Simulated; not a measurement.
Ag vacancy in LaAgSO

Level of theory: PBEsol, collinear spin, scalar-relativistic; plane waves to 420 eV (PAW set soft_2), k-mesh 2×2×2 shifted by half a step.

The relaxed host crystal (Kohn–Sham gap 1.32 eV):

```
La Ag O S
1.0
     4.03110    0.00000    0.00000
     0.00000    4.03110    0.00000
     0.00000    0.00000    8.84789
La Ag O S
2 2 2 2
Direct
  0.50000 0.00000 0.13861
  0.00000 0.50000 0.86139
  0.00000 0.00000 0.50000
  0.50000 0.50000 0.50000
  0.00000 0.00000 0.00000
  0.50000 0.50000 0.00000
  0.50000 0.00000 0.69196
  0.00000 0.50000 0.30804
```

Supercell of 32 atoms, rows of the matrix [[0,-2,0],[2,0,0],[0,0,1]] times the cell vectors; Ag vacancy at (0.000, 0.000, 0.500) in fractions of the cell above. Atoms are relaxed at the host's cell, from a start shaken by 0.03 Å near the defect. The cell loses 1 of its 8 Ag, so this is a heavily defective crystal.

Distances from the empty Ag site (Å), by shell of the perfect crystal:

| shell | perfect crystal | relaxed, charge 0 |
| --- | --- | --- |
| 4 S | 2.64 | 2.64 |
| 4 Ag | 2.85 | 2.63 |
| 4 La | 3.78 | 3.76 |

```json
{"charge": "0", "moment of the cell (μB)": "0.97", "gap of the cell on the mesh (eV)": "0.06", "carriers": "in a band of the host or near its edge"}
```

On this mesh the host's own supercell has a gap of 2.27 eV.

At charge 0 a carrier lies in a band of the host or at its edge (levels aligned by the semicore states), so it isn't shown to be bound to the defect (semilocal functionals spread carriers too far and can miss a bound one), and no level is taken from that state.

No formation energy is given, since the neutral cell holds a carrier in a band.

Relaxed cell at charge 0:

```
LaAgSO V_Ag charge 0
1.0
     0.0000   -8.0622    0.0000
     8.0622    0.0000    0.0000
     0.0000    0.0000    8.8479
La Ag O S
8 7 8 8
Direct
  0.0004 0.2523 0.1375
  0.5004 0.2515 0.1394
  0.0004 0.7480 0.1374
  0.5004 0.7488 0.1394
  0.2517 0.5002 0.8596
  0.7491 0.5002 0.8597
  0.2525 0.0001 0.8616
  0.7483 0.0001 0.8616
  0.0005 0.5005 0.5007
  0.5006 0.0004 0.4983
  0.0001 0.0000 0.4996
  0.2699 0.2697 0.4996
  0.7308 0.2701 0.4997
  0.2702 0.7307 0.4994
  0.7304 0.7303 0.4995
  0.0004 0.5001 0.9948
  0.5004 0.5002 0.9995
  0.0004 0.0002 0.9995
  0.5004 0.0002 0.0043
  0.2510 0.2507 0.9995
  0.7498 0.2507 0.9995
  0.2510 0.7496 0.9995
  0.7498 0.7496 0.9996
  0.0004 0.2485 0.6836
  0.5004 0.2485 0.6909
  0.0004 0.7518 0.6837
  0.5004 0.7518 0.6909
  0.2487 0.0002 0.3155
  0.7520 0.0001 0.3154
  0.2487 0.5001 0.3082
  0.7521 0.5001 0.3081
```

Caveats: semilocal functionals make gaps too small, which shifts levels too; small supercell, so energies and levels can be off by tenths of an eV; one random start near the defect, so other minima are possible.

Run times: 5 of the runs behind this (inputs of 8 to 32 atoms) needed 1.5 to 56 s of wall time each (median 6.6 s), on 8 threads of Intel Xeon 6975P-C (Granite Rapids). Of these: PBEsol single point (32 atoms), 1.5 s; PBEsol cell relaxation (2 runs, 8 atoms), 6.6 to 7.4 s each; PBEsol relaxation (31 atoms), 56 s. Launch command: `dft run input.yaml --threads 8 --pin off --max-ram 14336MiB --backend cpu --events-out ev --progress --plain --runs-dir out`. The times give a sense of scale, and aren't a controlled comparison. The machines were shared, so the times are rough. The program was a development build.
